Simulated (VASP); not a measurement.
# GaP in VASP: notebook

One slab, GaP, is run at these levels: PBE+D3(BJ); tasks: single point.

Program: VASP 6.6.1. These are calculated values, not measurements. Logs are shortened: lines on timing, memory, paths and dates and some standing lists are left out, and cuts for length are marked.

## (1) The cell of the first run

The cell holds a slab with vacuum, 4 atoms: a = 3.881 Å, b = 3.881 Å, c = 18.291 Å, α = 90.00°, β = 90.00°, γ = 120.00°.

The cell was built by a generator and needn't be a form met in nature.

## (2) Single point, PBE+D3(BJ)

INCAR reads:

```
  PREC = Accurate
  ENCUT = 520
  EDIFF = 1E-6
  ISMEAR = 0
  SIGMA = 0.05
  LREAL = False
  LASPH = True
  NELM = 100
  ALGO = Normal
  ISIF = 2
  LWAVE = False
  LCHARG = True
  LDIPOL = True
  IDIPOL = 3
  DIPOL = 0.5 0.5 0.374
  GGA = PE
  IVDW = 12
  LELF = True
  LVHAR = True
  LVACPOTAV = True
  NBANDS = 26
```

KPOINTS reads:

```
regular mesh
0
Gamma
  9 9 1
```

POSCAR reads:

```
GaP
1.0
    3.8810979877      0.0000000000      0.0000000000
   -1.9405489939      3.3611294519      0.0000000000
    0.0000000000      0.0000000000     18.2908083458
Ga P
2 2
Direct
    0.3333333333      0.6666666667      0.2676428554
    0.6666666667      0.3333333333      0.5013889038
    0.6666666667      0.3333333333      0.2460252119
    0.3333333333      0.6666666667      0.4797712604
```

Potentials or basis: VASP PAW PBE potentials, release 64 (Ga_d, P).

Started as:

```bash
$ cat potpaw_PBE.64/Ga_d/POTCAR potpaw_PBE.64/P/POTCAR > POTCAR
$ mpirun -np 1 vasp_std > vasp.out
```

OUTCAR:

```text
PREC = Accurate
   ENCUT = 520
   EDIFF = 1E-6
   ISMEAR = 0
   LREAL = False
   LASPH = True
   NELM = 100
   ISIF = 2
   GGA = PE
   IVDW = 12
 IVDW          = 12

 ion  position               nearest neighbor table
   1  0.333  0.667  0.268-   3 2.28   3 2.28   3 2.28
   2  0.667  0.333  0.501-   4 2.28   4 2.28   4 2.28
   3  0.667  0.333  0.246-   1 2.28   1 2.28   1 2.28
   4  0.333  0.667  0.480-   2 2.28   2 2.28   2 2.28

  LATTYP: Found a hexagonal cell.
 ALAT       =     3.8810979877
 C/A-ratio  =     4.7127922057

  Lattice vectors:

 A1 = (   3.8810979877,   0.0000000000,   0.0000000000)
 A2 = (  -1.9405489939,   3.3611294519,   0.0000000000)
 A3 = (   0.0000000000,   0.0000000000,  18.2908083458)

Analysis of symmetry for initial positions (statically):
=====================================================================
 Subroutine PRICEL returns:
 Original cell was already a primitive cell.

 Routine SETGRP: Setting up the symmetry group for a
 hexagonal supercell.

 Subroutine GETGRP returns: Found  6 space group operations
 (whereof  6 operations were pure point group operations)
 out of a pool of 24 trial point group operations.

The static configuration has the point symmetry C_3v.

Analysis of symmetry for dynamics (positions and initial velocities):
=====================================================================
 Subroutine PRICEL returns:
 Original cell was already a primitive cell.

 Routine SETGRP: Setting up the symmetry group for a
 hexagonal supercell.

 Subroutine GETGRP returns: Found  6 space group operations
 (whereof  6 operations were pure point group operations)
 out of a pool of 24 trial point group operations.

The dynamic configuration has the point symmetry C_3v.

 Subroutine INISYM returns: Found  6 space group operations
 (whereof  6 operations are pure point group operations),
 and found     1 'primitive' translations

----------------------------------------------------------------------------------------

                                     Primitive cell

  volume of cell :     238.6013

  direct lattice vectors                    reciprocal lattice vectors
     3.881097988  0.000000000  0.000000000     0.257659045  0.148759519  0.000000000
    -1.940548994  3.361129452  0.000000000     0.000000000  0.297519038  0.000000000
     0.000000000  0.000000000 18.290808346     0.000000000  0.000000000  0.054672269

  length of vectors
     3.881097988  3.881097988 18.290808346     0.297519038  0.297519038  0.054672269

  position of ions in fractional coordinates (direct lattice)
     0.333333333  0.666666667  0.267642855
     0.666666667  0.333333333  0.501388904
     0.666666667  0.333333333  0.246025212
     0.333333333  0.666666667  0.479771260

  ion indices of the primitive-cell ions
   primitive index   ion index
                 1           1
                 2           2
                 3           3
                 4           4

----------------------------------------------------------------------------------------

 KPOINTS: regular mesh

Automatic generation of k-mesh.
 Grid dimensions read from file:
 generate k-points for:    9    9    1

 Generating k-lattice:

  Cartesian coordinates                     Fractional coordinates (reciprocal lattice)
     0.028628783  0.016528835  0.000000000     0.111111111  0.000000000  0.000000000
     0.000000000  0.033057671  0.000000000     0.000000000  0.111111111  0.000000000
     0.000000000  0.000000000  0.054672269     0.000000000  0.000000000  1.000000000

  Length of vectors
     0.033057671  0.033057671  0.054672269

  Shift w.r.t. Gamma in fractional coordinates (k-lattice)
     0.000000000  0.000000000  0.000000000

 Subroutine IBZKPT returns following result:
 ===========================================

 Found     12 irreducible k-points:

 Following reciprocal coordinates:
            Coordinates               Weight
  0.000000  0.000000  0.000000      1.000000
  0.111111 -0.000000  0.000000      6.000000
  0.222222  0.000000  0.000000      6.000000
  0.333333 -0.000000  0.000000      6.000000
  0.444444  0.000000  0.000000      6.000000
  0.111111  0.111111  0.000000      6.000000
  0.222222  0.111111  0.000000     12.000000
  0.333333  0.111111  0.000000     12.000000
  0.444444  0.111111  0.000000      6.000000
  0.222222  0.222222  0.000000      6.000000
  0.333333  0.222222  0.000000     12.000000
  0.333333  0.333333  0.000000      2.000000
   k-points           NKPTS =     12   k-points in BZ     NKDIM =     12   number of bands    NBANDS=     26
   number of dos      NEDOS =    301   number of ions     NIONS =      4
   total plane-waves  NPLWV = 126000
   dimension x,y,z NGX =    30 NGY =   30 NGZ =  140
   dimension x,y,z NGXF=    60 NGYF=   60 NGZF=  280
   ions per type =               2   2
   NGX,Y,Z   is equivalent  to a cutoff of  12.85, 12.85, 12.72 a.u.
   NGXF,Y,Z  is equivalent  to a cutoff of  25.70, 25.70, 25.45 a.u.
 SYSTEM =  unknown system
   PREC   = accura    normal or accurate (medium, high low for compatibility)
   ISTART =      0    job   : 0-new  1-cont  2-samecut
   ICHARG =      2    charge: 1-file 2-atom 10-const
   ISPIN  =      1    spin polarized calculation?
   LNONCOLLINEAR =      F non collinear calculations
   LSORBIT =      F    spin-orbit coupling
   LASPH  =      T    aspherical Exc in radial PAW
   ENCUT  =  520.0 eV  38.22 Ry    6.18 a.u.   7.22  7.22 34.01*2*pi/ulx,y,z
   NELM   =    100;   NELMIN=  2; NELMDL= -5     # of ELM steps
   EDIFF  = 0.1E-05   stopping-criterion for ELM
   LREAL  =      F    real-space projection
   EDIFFG = 0.1E-04   stopping-criterion for IOM
   NSW    =      0    number of steps for IOM
   IBRION =     -1    ionic relax: 0-MD 1-quasi-New 2-CG
   NFREE  =      0    steps in history (QN), initial steepest desc. (CG)
   ISIF   =      2    stress and relaxation
   ISYM   =      2    0-nonsym 1-usesym 2-fastsym
   POTIM  = 0.5000    time-step for ionic-motion
   TEBEG  =    0.0;   TEEND  =   0.0 temperature during run
   PSTRESS=    0.0 pullay stress
   NELECT =      36.0000    total number of electrons
   NUPDOWN=      -1.0000    fix difference up-down
   EMIN   =  10.00;   EMAX   =-10.00  energy-range for DOS
   EFERMI =   0.00;   METHOD = LEGACY
   ISMEAR =     0;   SIGMA  =   0.05  broadening in eV -4-tet -1-fermi 0-gaus
   EFERMI_NEDOS =   21; number of points for ismear=-14 and -15
   IALGO  =     38    algorithm
   IMIX   =      4    mixing-type and parameters
     AMIX     =   0.40;   BMIX     =  1.00
     AMIX_MAG =   1.60;   BMIX_MAG =  1.00
  volume/ion in A,a.u.               =      59.65       402.54
  Fermi-wavevector in a.u.,A,eV,Ry     =   0.871535  1.646962 10.334618  0.759573
  Thomas-Fermi vector in A             =   1.990656
   LORBIT       =      0    0 simple, 1 ext, 2 COOP (PROOUT), +10 PAW based schemes
   GGA     = PE    functional components
   LHFCALC =     F    Hartree Fock is set to
   AEXX    =    0.0000 exact exchange contribution
   IVDW    =    12    specifies the selected vdW correction
   LEPSILON=     F    determine dielectric tensor
   LRPA    =     F    only Hartree local field effects (RPA)
 non-spin polarized calculation
 Gauss-broadening in eV      SIGMA  =   0.05
  energy-cutoff  :      520.00
  volume of cell :      238.60
 maximum number of plane-waves:      6471
 NGX is ok and might be reduce to    30
   NGX = 15   NGY = 15   NGZ = 69

 number of electron      36.0000008 magnetization

 dipolmoment           0.000000      0.000000     -0.130915 electrons x Angstroem

 Free energy of the ion-electron system (eV)
  ---------------------------------------------------
  ext. energy  EPLUGINS =         0.00000000
  ---------------------------------------------------
  free energy    TOTEN  =       -16.55965528 eV

  energy without entropy =      -16.55965528  energy(sigma->0) =      -16.55965528

 E-fermi :  -1.4008     XC(G=0):  -4.2805

 val. band max:       -1.6526243944   @ k =   0.3333   0.3333   0.0000
 cond. band min:      -0.7978066694   @ k =   0.0000   0.0000   0.0000
 fundamental gap:      0.8548177250
 Fermi energy:        -1.4007841856

 k-point     1 :       0.0000    0.0000    0.0000
  band No.  band energies     occupation
      1     -17.1282      2.00000
      2     -16.9941      2.00000
      3     -16.9941      2.00000
      4     -16.9337      2.00000
      5     -16.9337      2.00000
      6     -16.1207      2.00000
[... 18 lines left out ...]
     25       3.2284      0.00000
     26       3.2933      0.00000

 k-point     2 :       0.1111   -0.0000    0.0000
  band No.  band energies     occupation
      1     -17.1215      2.00000
      2     -16.9976      2.00000
      3     -16.9901      2.00000
      4     -16.9357      2.00000
      5     -16.9316      2.00000
      6     -16.1141      2.00000
[... 18 lines left out ...]
     25       3.2159      0.00000
     26       3.3619      0.00000

 k-point     3 :       0.2222    0.0000    0.0000
  band No.  band energies     occupation
      1     -17.1072      2.00000
      2     -17.0048      2.00000
      3     -16.9819      2.00000
      4     -16.9405      2.00000
      5     -16.9245      2.00000
      6     -16.1001      2.00000
[... 18 lines left out ...]
     25       4.0417      0.00000
     26       4.0509      0.00000

 k-point     4 :       0.3333   -0.0000    0.0000
  band No.  band energies     occupation
      1     -17.0967      2.00000
      2     -17.0090      2.00000
      3     -16.9757      2.00000
      4     -16.9456      2.00000
      5     -16.9128      2.00000
      6     -16.0902      2.00000
[... 18 lines left out ...]
     25       4.8814      0.00000
     26       5.4130      0.00000
[... 148 lines left out ...]
      1     -17.0833      2.00000
      2     -17.0153      2.00000
      3     -16.9763      2.00000
      4     -16.9452      2.00000
      5     -16.9126      2.00000
      6     -16.0770      2.00000
[... 18 lines left out ...]
     25       3.9788      0.00000
     26       4.4839      0.00000

 k-point    11 :       0.3333    0.2222    0.0000
  band No.  band energies     occupation
      1     -17.0741      2.00000
      2     -17.0179      2.00000
      3     -16.9766      2.00000
      4     -16.9456      2.00000
      5     -16.9101      2.00000
      6     -16.0682      2.00000
[... 18 lines left out ...]
     25       4.8815      0.00000
     26       5.2248      0.00000

 k-point    12 :       0.3333    0.3333    0.0000
  band No.  band energies     occupation
      1     -17.0648      2.00000
      2     -17.0225      2.00000
      3     -16.9777      2.00000
      4     -16.9445      2.00000
      5     -16.9123      2.00000
      6     -16.0592      2.00000
[... 18 lines left out ...]
     25       5.3743      0.00000
     26       5.4601      0.00000

------------------------ aborting loop because EDIFF is reached ----------------------------------------

 Edisp (eV)   -0.68228

 E8    (eV) :    -0.2965

  FORCE on cell =-STRESS in cart. coord.  units (eV):
  Direction    XX          YY          ZZ          XY          YZ          ZX
  --------------------------------------------------------------------------------------
  -------------------------------------------------------------------------------------
  Total      -0.09082    -0.09082    -0.64216     0.00000     0.00000    -0.00000
  in kB      -0.60984    -0.60984    -4.31199     0.00000     0.00000    -0.00000
  external pressure =       -1.84 kB  Pullay stress =        0.00 kB

 VOLUME and BASIS-vectors are now :
 -----------------------------------------------------------------------------
  energy-cutoff  :      520.00
  volume of cell :      238.60
      direct lattice vectors                 reciprocal lattice vectors
     3.881097988  0.000000000  0.000000000     0.257659045  0.148759519  0.000000000
    -1.940548994  3.361129452  0.000000000     0.000000000  0.297519038  0.000000000
     0.000000000  0.000000000 18.290808346     0.000000000  0.000000000  0.054672269

 POSITION                                       TOTAL-FORCE (eV/Angst)
 -----------------------------------------------------------------------------------
     -0.00000      2.24075      4.89540         0.000000     -0.000000      0.135034
      1.94055      1.12038      9.17081        -0.000000      0.000000     -0.069944
      1.94055      1.12038      4.50000        -0.000000      0.000000      0.017312
     -0.00000      2.24075      8.77540        -0.000000      0.000000     -0.082401
 -----------------------------------------------------------------------------------
    total drift:                               -0.000000     -0.000000     -0.000274

  FREE ENERGIE OF THE ION-ELECTRON SYSTEM (eV)
  ---------------------------------------------------
  free  energy   TOTEN  =       -17.2419356889 eV

  energy  without entropy=      -17.2419356889  energy(sigma->0) =      -17.24193569

 vacuum level on the upper side and lower side of the slab         2.344         4.160
```

It took 75 s on 1 thread of Intel Xeon 6975P-C (Granite Rapids), shared host; peak memory 0.36 GiB.

What came out:

| Property | Result |
| --- | --- |
| Free energy | -17.2419 eV |
| Largest force | 0.135 eV/Å |
| Band gap on the k mesh | 0.85 eV, indirect (least direct gap 1.22 eV) |
| Dispersion energy per atom | -0.171 eV |
| Ionisation potential of the upper face | 4.00 eV |

Forces on the atoms (eV/Å):
```
Ga   0.000  0.000  0.135
Ga   0.000  0.000 -0.070
P    0.000  0.000  0.017
P    0.000  0.000 -0.082
```

## (3) Single point, PBE+D3(BJ)

INCAR reads:

```
SYSTEM = GaP
ALGO = Fast ; DIPOL = 0.5 0.5 0.381
EDIFF = 1E-6 ; ENCUT = 520
GGA = PE ; IDIPOL = 3
ISIF = 2 ; ISMEAR = 0
IVDW = 12 ; LASPH = .TRUE.
LCHARG = .FALSE. ; LDIPOL = .TRUE.
LREAL = .FALSE. ; LWAVE = .FALSE.
NBANDS = 26 ; NELM = 100
PREC = Accurate ; SIGMA = 0.05
```

KPOINTS reads:

```
k-points
0
G
  9 9 1
  0 0 0
```

POSCAR reads:

```
GaP
1.0
    3.8810979877      0.0000000000      0.0000000000
   -1.9405489939      3.3611294519      0.0000000000
    0.0000000000      0.0000000000     18.2908083458
Ga P
2 2
Direct
    0.3333333333      0.6666666667      0.2676428554
    1.1111111111     -0.1111111111      0.5166971392
    0.6666666667      0.3333333333      0.2460252119
    0.7777777778      0.2222222222      0.4950794958
```

Potentials or basis: VASP PAW PBE potentials, release 64 (Ga_d, P).

Started as:

```bash
$ cat potpaw_PBE.64/Ga_d/POTCAR potpaw_PBE.64/P/POTCAR > POTCAR
$ mpirun -np 1 vasp_std > vasp.out
```

It took 2.8 min on 1 thread of Intel Xeon 6975P-C (Granite Rapids), shared host; peak memory 0.42 GiB.

The run converged. Its results:

| Item | Value |
| --- | --- |
| Free energy | -17.1749 eV |
| Largest force | 0.064 eV/Å |
| Band gap on the k mesh | 0.97 eV, indirect (least direct gap 1.35 eV) |
| Dispersion energy per atom | -0.164 eV |

Forces on the atoms (eV/Å):
```
Ga   0.007 -0.004  0.061
Ga  -0.010  0.006 -0.014
P   -0.021  0.012  0.010
P    0.024 -0.014 -0.057
```

Levels at points of the mesh, in eV from the valence-band top:
```csv
k point,band 16,band 17,band 18,band 19,band 20,band 21
"(0.00, 0.00, 0.00)",-1.22,-0.46,-0.46,0.97,1.74,3.01
```
